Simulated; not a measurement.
Theory: DFT PBE, scalar-relativistic, plane waves, PAW. All cells share a 420 eV cutoff and Γ-centred k meshes spaced at most about 0.3 Å⁻¹ (about 0.25 or finer for metals, 2π included). No spin polarisation.

All energies are static (0 K, no zero-point motion).

Two forms of Be2Re2Ge3P2 were relaxed alike.

A.

```
CELL_PARAMETERS angstrom
3.01976 0.00000 0.00000
-1.50988 2.61519 0.00000
0.00000 0.00000 16.59940
ATOMIC_POSITIONS crystal
Be 0.33333 0.66667 0.60539
Be 0.66667 0.33333 0.39461
Re 0.33333 0.66667 0.93299
Re 0.66667 0.33333 0.06701
Ge 0.33333 0.66667 0.29104
Ge 0.66667 0.33333 0.70896
Ge 0.00000 0.00000 0.50000
P 0.00000 0.00000 0.16516
P 0.00000 0.00000 0.83484
```

B.

```
CELL_PARAMETERS angstrom
3.01836 0.00000 0.00000
-1.50918 2.61397 0.00000
0.00000 0.00000 16.01069
ATOMIC_POSITIONS crystal
Be 0.00000 0.00000 0.13886
Be 0.00000 0.00000 0.86114
Re 0.33333 0.66667 0.62409
Re 0.66667 0.33333 0.37591
Ge 0.33333 0.66667 0.25417
Ge 0.66667 0.33333 0.74583
Ge 0.00000 0.00000 0.50000
P 0.33333 0.66667 0.95107
P 0.66667 0.33333 0.04893
```

Task: Which placement of the atoms is lower in energy, and by how much?

Result: A is lower, by 104 meV/atom. The two share one framework of sites and differ in which element sits where. A has space group P-3m1 (No. 164), 14.6 Å³/atom and no gap on its mesh; B has space group P-3m1 (No. 164), 14.0 Å³/atom and no gap. Counting Be, Ge or Re atoms around P (for each partner element, those within 1.25 times its shortest distance or 1.15 times the sum of covalent radii, where it is the nearest in units of that sum or under 1.3; a plus sign parts groups by distance over the sum of covalent radii), A has P 3+3 and B has P 3. B holds P–P nets (shortest 2.34 Å); in A the shortest P–P distance is 3.02 Å. The lower one is the more open, so pressure narrows the difference. Even the lower one lies +0.25 eV/atom against the reference forms of the elements (uncorrected), so neither is stable at this level. In A, Be has 6 Ge at 2.45–2.47 Å and 6 Be at 3.02 Å; Re is surrounded by 3 P at 2.39 Å, 3 Re at 2.83 Å and 6 Re at 3.02 Å; around Ge on a site of symmetry 3m lie 3 Be at 2.45 Å, 3 P at 2.72 Å and 6 Ge at 3.02 Å; P has 3 Re at 2.39 Å, 3 Ge at 2.72 Å and 6 P at 3.02 Å; 1 more site not described. In B, Be is surrounded by 3 P at 2.26 Å and 3 Ge at 2.54 Å; around Re lie 6 Ge at 2.61–2.64 Å and 6 Re at 3.02 Å; around Ge on a site of symmetry 3m lie 3 Be at 2.54 Å, 3 Re at 2.61 Å and 6 Ge at 3.02 Å; around P lie 3 Be at 2.26 Å and 3 P at 2.34 Å; 1 more site not described. Both come from invented guesses. The lowest form computed isn't among them: it has space group P-3m1 (No. 164), 14.2 Å³/atom and lies 45 meV/atom below the best shown.

These runs have no spin–orbit coupling, which can matter for Re. Cells relaxed within their symmetry can be saddle points.
